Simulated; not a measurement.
# Cs2HgO2: energy landscapes

Computed with an electronic-structure code (DFT PBEsol, scalar-relativistic, plane waves, PAW, unless a step's input says otherwise).

## (1) The starting structure

Symmetry: I4/mmm, No. 139, tetragonal system. Conventional cell: a = 4.350 Å, b = 4.350 Å, c = 14.510 Å, α = 90.00°, β = 90.00°, γ = 90.00°. Around Cs (site symmetry 4mm) lie 5 O at 3.00 to 3.09 Å. Around Hg (site symmetry 4/mmm) lie 2 O at 1.97 Å. O (site symmetry 4mm) has 1 Hg at 1.97 Å as nearest neighbours.

Coordinates:

```cif
data_structure
_symmetry_space_group_name_H-M 'I4/mmm'
_symmetry_Int_Tables_number 139
_cell_length_a 4.3500
_cell_length_b 4.3500
_cell_length_c 14.5100
_cell_angle_alpha 90.000
_cell_angle_beta 90.000
_cell_angle_gamma 90.000
_cell_volume 274.57
loop_
_atom_site_label
_atom_site_type_symbol
_atom_site_symmetry_multiplicity
_atom_site_Wyckoff_symbol
_atom_site_fract_x
_atom_site_fract_y
_atom_site_fract_z
_atom_site_occupancy
Cs1 Cs 4 e 0.00000 0.00000 0.34300 1
Hg1 Hg 2 a 0.00000 0.00000 0.00000 1
O1 O 4 e 0.00000 0.00000 0.13600 1
```

The structure comes from the Crystallography Open Database.

(A quick probe on a coarse mesh, which set the mesh and smearing, is not shown.)

## (3) The relaxation

Contents of input.yaml:

```yaml
crystal:
  lattice:
    - [-2.175, 2.175, 7.255]
    - [2.175, -2.175, 7.255]
    - [2.175, 2.175, -7.255]
  atoms:
    - { symbol: Cs, position: [0.343, 0.343, 0.0] }
    - { symbol: Cs, position: [0.657, 0.657, 0.0] }
    - { symbol: Hg, position: [0.0, 0.0, 0.0] }
    - { symbol: O, position: [0.136, 0.136, 0.0] }
    - { symbol: O, position: [0.864, 0.864, 0.0] }
basis:
  ecutwfc: 420
kpoints:
  mp_grid: { grid: [10, 10, 10] }
hamiltonian:
  xc: pbesol
scf:
  occupations: { method: gaussian, width: 0.02 }
output:
  forces: true
  stress: true
  eigenvalues: true
relax:
  adjacent_minimum: "off"
  f_tol: 0.005
  max_steps: 80
  cell: { stress_tol: 0.05 }
```

On the command line:

```bash
> dft run input.yaml --threads 4 --pin off --max-ram 5120MiB --backend cpu --events-out ev --progress --plain --runs-dir out
```

What time and memory should one allow on 4 threads of Arm Neoverse N1, shared host?

About 2 min, with a peak of 0.69 GiB.
